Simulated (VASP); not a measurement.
Molecule: C3OH6, in a box.

```
CELL_PARAMETERS angstrom
14.32816 0.00000 0.00000
0.00000 14.82816 0.00000
0.00000 0.00000 15.32816
ATOMIC_POSITIONS crystal
C 0.53360 0.55119 0.44018
C 0.46760 0.49001 0.48806
C 0.48297 0.46415 0.57949
O 0.50147 0.40080 0.51001
H 0.60490 0.54394 0.46564
H 0.51191 0.62199 0.44793
H 0.53444 0.53599 0.36995
H 0.39531 0.48970 0.46440
H 0.42363 0.44743 0.62143
H 0.54517 0.48947 0.61309
```

Base run:

| Property | Result |
| --- | --- |
| Program | VASP 6.6.1 |
| Functional | RPBE |
| Potentials or basis | VASP PAW PBE potentials, release 64 (C, O, H) |
| Cutoff | 400 eV |
| k mesh | 1 × 1 × 1 |
| Occupations | gaussian, width 0.01 eV |
| Spin | no spin polarisation |

Its results: gap between the frontier levels 5.52 eV; largest force 0.357 eV/Å.

Task: The run is repeated on the same cell with these changes: functional from RPBE to PBE. What comes out?

Result: Gap between the frontier levels 5.63 eV; largest force 0.037 eV/Å.

Caveats: the PAW data sets were made with another functional, which shifts forces and pressure a little (some runs).

Wall time of the runs with 10 atoms in the input: PBE single point, 89 s; RPBE single point, 1.7 min. They ran on 4 MPI ranks of Intel Xeon Platinum 8488C (Sapphire Rapids). Launch command: `mpirun -np 4 vasp_gam > vasp.out`. This isn't a like-for-like benchmark. The hosts were shared, so the times are rough.
